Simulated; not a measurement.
# Two states of Cs$_{2}$TlVF$_{6}$

```
V F Cs Tl
1.0
     6.43895    0.00000    0.00000
     3.23789   -5.43717    0.00000
     0.00000    0.00000   21.16583
V F Cs Tl
1 6 2 1
Direct
  0.34493 0.24735 0.59841
  0.25249 0.80563 0.40781
  0.84831 0.23283 0.40198
  0.03399 0.40303 0.54764
  0.45262 0.00942 0.54831
  0.47684 0.41304 0.54759
  0.83157 0.81908 0.40159
  0.31492 0.29648 0.41986
  0.98884 0.93604 0.54039
  0.63416 0.63196 0.47067
```

Single point with r2SCAN, with U_eff = 1.39 eV on V d (all-electron-ortho-atomic projectors), dipole correction along c. Cutoff 500 eV, PAW datasets, 3×4×1 Γ-centred k mesh, fermi-dirac filling (width 0.1 eV).

State A: no moments (no spin polarisation). State B: V1 up (collinear spin).

Which state is lower, and how do they differ?

State B is lower by 274.6 meV an atom at zero smearing; in free energy at this smearing B lies -264.3 meV an atom from A.

```csv
state,free energy (meV/atom),largest moment in a small sphere (μB),net moment (μB/cell),gap on mesh (eV),pressure (GPa),largest force (eV/Å)
A,264.3,0.00,0.00,0.04 (under the smearing),-0.4,4.00
B,0.0,1.69,4.00,0.03 (under the smearing),-0.1,4.98
```

Origin: a slab in vacuum, so it need not be a known compound. Caveats: the exchange-correlation potential is rough where the density is thin; another magnetic order, which this cell may not hold, can open a gap; the k mesh is coarse if the cell is a metal; atoms or cell far from equilibrium; stress is the mean over slab and vacuum; the Fermi level lies in a narrow band between gaps, which spin or distortion may split.

Of two timed runs behind this (inputs of 10 atoms), the shorter needed 68 s of wall time and the longer 1.7 min, on 4 threads (processor not recorded). The program was a development build.
